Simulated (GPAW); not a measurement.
A run of GPAW 26.7.0:

Contents of run.py:

```python
from ase.dft.bandgap import bandgap
from ase.io import read, write
from ase.units import Bohr, GPa
from gpaw import GPAW, PW, setup_paths
from gpaw.elf import elf_from_dft_calculation

setup_paths.insert(0, '.')

atoms = read('HgO.xyz')

calc = GPAW(mode=PW(680),
            xc='BLYP',
            kpts={'size': (4, 4, 4), 'gamma': True},
            occupations={'name': 'fermi-dirac', 'width': 0.01},
            nbands=18,
            convergence={'density': 1e-05, 'energy': 1e-05},
            eigensolver='davidson',
            maxiter=150,
            txt='gpaw.txt')
atoms.calc = calc
energy = atoms.get_potential_energy()
forces = atoms.get_forces()
stress = atoms.get_stress()
calc.write('gs.gpw')
write('result.traj', atoms)
print(f'Energy: {energy:.6f} eV')
print('Forces (eV/A):')
print(forces.round(4))
print('Stress (GPa):', (stress / GPa).round(3))
print('Fermi level:', round(calc.get_fermi_level(), 4), 'eV')
print(f'Gap: {bandgap(calc)[0]:.4f} eV, direct: {bandgap(calc, direct=True)[0]:.4f} eV')

# fields on the real-space grid
write('density.cube', atoms, data=calc.get_pseudo_density() * Bohr**3)
write('potential.cube', atoms, data=calc.get_electrostatic_potential())
write('elf.cube', atoms, data=elf_from_dft_calculation(calc).data)
```

The input HgO.xyz:

```xyz
2
Lattice="3.2459684100 0.0000000000 0.0000000000 0.0000000000 3.2459684100 0.0000000000 0.0000000000 0.0000000000 3.2459684100" Properties=species:S:1:pos:R:3 pbc="T T T"
Hg     0.0000000000      0.0000000000      0.0000000000
O      1.6229842050      1.6229842050      1.6229842050
```

Potentials or basis: PAW data sets generated in the run's folder for this functional, pw.

Launch:

```console
$ gpaw-setup -f BLYP Hg O
$ OMP_NUM_THREADS=1 python run.py
```

Hardware: 1 thread of Arm Neoverse V1 (shared host).

Task: Estimate the wall time of this run.

Result: Wall time 11 s on 1 thread of Arm Neoverse V1 (shared host), peak memory 0.14 GiB. Counts: scf iterations 11, plane waves 1406, bands 18, k points 10.
